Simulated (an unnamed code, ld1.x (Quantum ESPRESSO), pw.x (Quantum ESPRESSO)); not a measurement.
**Equation-of-state test of one TM potential (Pd)**

```
Element                 : palladium
Generator               : ld1.x (Quantum ESPRESSO) 7.5
Type                    : norm-conserving Troullier–Martins (Kleinman–Bylander form)
Functional              : PBE
Relativity              : scalar-relativistic
Frozen core             : [Kr]
Valence charge          : 10
Reference configuration : 4d10 5s0 5p0
Partial waves           : 5s (bound, empty): rc 2.95 bohr; 5p (bound, empty): rc 3.05 bohr; 4d (bound): rc 1.45 bohr
Local potential         : all-electron potential smoothed inside 2.00 bohr (lloc = -2)
Core correction         : a·sin(br)/r model core inside 0.90 bohr
```

Atomic tests: cutoffs needed: 70 Ry and 90 Ry (the cutoffs (Ry, on a coarse ladder) from which the occupation-weighted sum of valence levels, in a spherical-Bessel basis at the reference potential, stays within 10 and 1 mRy of its value at 400 Ry); ghost test: no extra level below or beside the all-electron valence levels (s, p, d, f tested) (spherical-Bessel basis up to 400 Ry, 20 bohr box); configuration tests: 1 of 7 tests not solved or not reliable.

Crystal test: bcc Pd in pw.x 7.5, no spin, 15³ k-points, Fermi–Dirac smearing 0.01 Ry, cutoffs 110/440 Ry. The reference is all-electron LAPW (unnamed code) with the same functional, mesh and smearing; V0 and B0 come from Birch–Murnaghan fits to the pressures at five volumes. Errors are pseudo minus all-electron; Δ is the rms difference of the E(V) curves that follow from these fits, minima aligned, over ±6 % about the mean V0. Mesh and smearing are coarse, so the numbers serve the comparison and aren't converged zero-temperature values; the lattice is a test structure that the element need not adopt.

All-electron: a0 = 3.140 Å (V0 = 15.49 Å³/atom), B0 = 161.1 GPa.

Task: How far does the potential miss the all-electron equation of state?

Result: mean pressure error (GPa): +1.97; a0 (Å): 3.153; a0 error (%): +0.41; B0 error (%): -4.4; Δ (meV/atom): 6.6. The largest radius (3.05 bohr) exceeds half the bond length (2.57 bohr), so the spheres overlap, which is one possible source of error among others. Atomic configuration tests: 1 of 7 tests not solved or not reliable. The logarithmic derivative shows an extra or strongly shifted pseudo pole above the reference energy (s near 1.72 Ry).

```json
{"V (Å³/atom)": "14.737", "P all-electron (GPa)": "9.15", "P pseudo (GPa)": "11.29"}
{"V (Å³/atom)": "15.125", "P all-electron (GPa)": "4.05", "P pseudo (GPa)": "6.10"}
{"V (Å³/atom)": "15.513", "P all-electron (GPa)": "-0.29", "P pseudo (GPa)": "1.68"}
{"V (Å³/atom)": "15.901", "P all-electron (GPa)": "-3.96", "P pseudo (GPa)": "-2.08"}
{"V (Å³/atom)": "16.289", "P all-electron (GPa)": "-7.08", "P pseudo (GPa)": "-5.30"}
```

Task: At the middle volume, how do free energy and pressure move when the wave cutoff is lowered (ecutrho kept at four times it)?

Result:

```
cutoff (Ry)  shift of F (meV/atom)  shift of P (GPa)
         50                +1420.3            -77.47
         66                  +77.4             -7.15
         88                   +6.9             +0.23
```

The run at the middle volume (120 k-points, 7 iterations) took about 26 s on one core of a shared host (Intel(R) Xeon(R) 6975P-C, 192 threads, 1512 GiB, load 97).
